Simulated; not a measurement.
Theory: DFT PBE, scalar-relativistic, plane waves, PAW. All cells share a 420 eV cutoff and Γ-centred k meshes spaced about 0.3 Å⁻¹ or finer (0.25 for metals, 2π included). No spin polarisation.

These are static total energies at zero pressure.

Compare these two cells of SbSe5, each relaxed at this level.

A.

```
CELL_PARAMETERS angstrom
3.76864 2.17582 5.85216
-3.76864 2.17582 5.85216
0.00000 -4.35165 5.85216
ATOMIC_POSITIONS crystal
Sb 0.21466 0.21466 0.21466
Se 0.96321 0.47384 0.96321
Se 0.96321 0.96321 0.47384
Se 0.47384 0.96321 0.96321
Se 0.04442 0.04442 0.04442
Se 0.88676 0.88676 0.88676
```

B.

```
CELL_PARAMETERS angstrom
-2.73169 3.78918 4.17773
2.73169 -3.78918 4.17773
2.73169 3.78918 -4.17773
ATOMIC_POSITIONS crystal
Sb 0.50000 0.00000 0.50000
Se 0.00228 0.76266 0.23961
Se 0.47695 0.23734 0.23961
Se 0.99772 0.23734 0.76038
Se 0.52305 0.76266 0.76038
Se 0.50000 0.50000 0.00000
```

Question: Which is lower in energy, and by how much?

Answer: A is lower, by 11 meV/atom. A has space group R3m (No. 160), 48.0 Å³/atom and no gap on its mesh; B has space group Immm (No. 71), 28.8 Å³/atom and no gap. Counting Se atoms around Sb (those within 1.25 times the shortest such distance or 1.15 times the sum of covalent radii; a plus sign parts nearer from farther groups), A has Sb 3+1 and B has Sb 6. A holds Se–Se bonds in all directions (shortest 2.62 Å); in B the shortest Se–Se distance is 2.74 Å, near bonding range too. The lower one is the more open, so pressure narrows the difference. Even the lower one lies +0.15 eV/atom against the reference forms of the elements (uncorrected), so neither is stable at this level. In A, Sb is surrounded by 3 Se at 2.64 Å and 1 Se at 2.99 Å; around Se on a site of symmetry m lie 2 Se at 2.62–2.72 Å and 1 Sb at 2.64 Å; around Se on a site of symmetry 3m lie 4 Se at 2.72–2.77 Å and 1 Sb at 2.99 Å; 1 more site not described. In B, Sb has 6 Se at 2.73–2.80 Å; around Se on a site of symmetry m lie 3 Se at 2.74–2.85 Å and 1 Sb at 2.80 Å; Se on a site of symmetry mmm has 2 Sb at 2.73 Å and 4 Se at 2.85 Å. Both come from trial cells of a structure search, whose lowest cell (P-3m1, 28.1 Å³/atom) lies 140 meV/atom below the lower of the two.

The k mesh leaves some 4 meV/atom of noise in the energy of each metallic cell. Spin–orbit coupling, which can matter for Sb, is left out. In R3m, Immm an odd number of electrons in the primitive cell allows no gap without spin; a larger cell or a magnetic state could open one. Cells relaxed within their symmetry can be saddle points. Some types were kept out of the candidates beforehand, so the set may lack a known form.

Cost: 3 of the runs behind this (PBE cell relaxation; inputs of 6 atoms) needed 62 s to 7 min of wall time each, on one thread of AMD EPYC 7R43 (Zen 3). Launch command: `dft run input.yaml --threads 1 --pin off --max-ram 2560MiB --backend cpu --events-out ev --progress --plain --runs-dir out`. The hosts were shared, so the times are rough. The program was a development build.
